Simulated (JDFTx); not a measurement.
CuO:

```
Cu O
1.0
     2.83633    0.00000    0.00000
    -1.41816    2.45633    0.00000
     0.00000    0.00000    2.76811
Cu O
1 1
Direct
  0.00000 0.00000 0.00000
  0.66667 0.33333 0.50000
```

Measurements of this composition are mostly on another form, of space group No. 15.

| Property | Result |
| --- | --- |
| Program | JDFTx 1.7.0 (patched build) |
| Task | relaxation of cell and atoms |
| Functional | PBE |
| Potentials or basis | SG15-PBE-1.2 with smoothed tails |
| Cutoff | 1361 eV |
| Density cutoff | 10885 eV |
| k mesh | 6 × 6 × 5 |
| Occupations | fermi-dirac, width 0.05 eV |
| Spin | no spin polarisation |

At the start: pressure -0.9 GPa; volume 9.64 Å³/atom.

How do energy, volume and symmetry change on relaxing?

Over 7 steps the energy falls by 11.1 meV/atom and the volume is 9.67 Å³/atom (+0.3 %); space group P-6m2 (No. 187, to 0.05 Å).

The path:
```csv
step,energy change (eV),largest force (eV/Å),pressure (GPa),volume (Å³)
1,0.0000,0.0000,-0.89,19.29
2,-0.0049,0.0000,-0.54,19.26
3,-0.0206,0.0000,1.38,19.16
4,-0.0217,0.0000,-0.94,19.44
5,-0.0222,0.0000,0.16,19.32
6,-0.0222,0.0000,0.03,19.34
7,-0.0222,0.0000,0.00,19.35
```

Final structure:
```
Cu O
1.0
     2.88694    0.00000    0.00000
    -1.44347    2.50016    0.00000
     0.00000    0.00000    2.68022
Cu O
1 1
Direct
  0.00000 0.00000 0.00000
  0.66667 0.33333 0.50000
```

Caveat: the k mesh is coarse (spacing up to 0.45 Å⁻¹), so the values aren't converged; an odd number of electrons without spin polarisation forces a metal; a magnetic or distorted state may lie lower; the run has no spin polarisation.

The PBE cell relaxation behind this (2 atoms in its input) took 2.7 min on one thread of Intel Xeon Platinum 8375C (Ice Lake). Launch command: `jdftx -c 1 -i CuO.in -o CuO.out`. The host was shared, so the time is rough.
